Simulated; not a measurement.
MgZrN₂, ordered on the rocksalt lattice (R-3m) with 4 atoms a cell (r2SCAN geometry), in the program:

```cif
data_structure
_symmetry_space_group_name_H-M 'R-3m:H'
_symmetry_Int_Tables_number 166
_cell_length_a 3.2136
_cell_length_b 3.2136
_cell_length_c 15.3835
_cell_angle_alpha 90.000
_cell_angle_beta 90.000
_cell_angle_gamma 120.000
_cell_volume 137.58
loop_
_atom_site_label
_atom_site_type_symbol
_atom_site_symmetry_multiplicity
_atom_site_Wyckoff_symbol
_atom_site_fract_x
_atom_site_fract_y
_atom_site_fract_z
_atom_site_occupancy
Mg1 Mg 3 a 0.00000 0.00000 0.00000 1
Zr1 Zr 3 b 0.66667 0.33333 0.83333 1
N1 N 6 c 0.33333 0.66667 0.91279 1
```

G0W0@PBE with 172 empty bands, a screening cutoff of 140 eV and a 6×6×6 mesh (PAW, contour deformation) gives 1.762 eV over the mesh points, from a PBE gap of 1.067 eV; it sums over 188 bands with 165 plane waves in the screening and a wave cutoff of 420 eV. G0W0 values are finite-basis, finite-mesh values. Spin-unpolarised throughout. Whether this structure exists isn't addressed.

Task: Estimate the gap with empty bands 316, screening cutoff 210 eV.

Result: 1.854 eV (+0.092 eV), from a Kohn-Sham gap of 1.067 eV.

Task: Estimate the gap with mesh 8×8×8, empty bands 74, screening cutoff 80 eV.

Result: 1.627 eV (-0.135 eV), from a Kohn-Sham gap of 1.072 eV.

Task: Estimate the gap with starting point HSE06.

Result: 2.162 eV (+0.400 eV), from a Kohn-Sham gap of 2.041 eV.

Task: Estimate the gap with frequency model Godby-Needs pole.

Result: 1.693 eV (-0.069 eV), from a Kohn-Sham gap of 1.067 eV.

Run times: 5 timed runs behind this (inputs of 4 atoms) needed 3.1 to 9.8 min of wall time each (median 4.5 min), on 2 threads of AMD EPYC 9R45 (Zen 5). Launch command: `dft run input.yaml --threads 2 --pin off --max-ram 3686MiB --backend cpu --events-out ev --progress --plain --runs-dir out`. The hosts were shared, and the program was a development build.
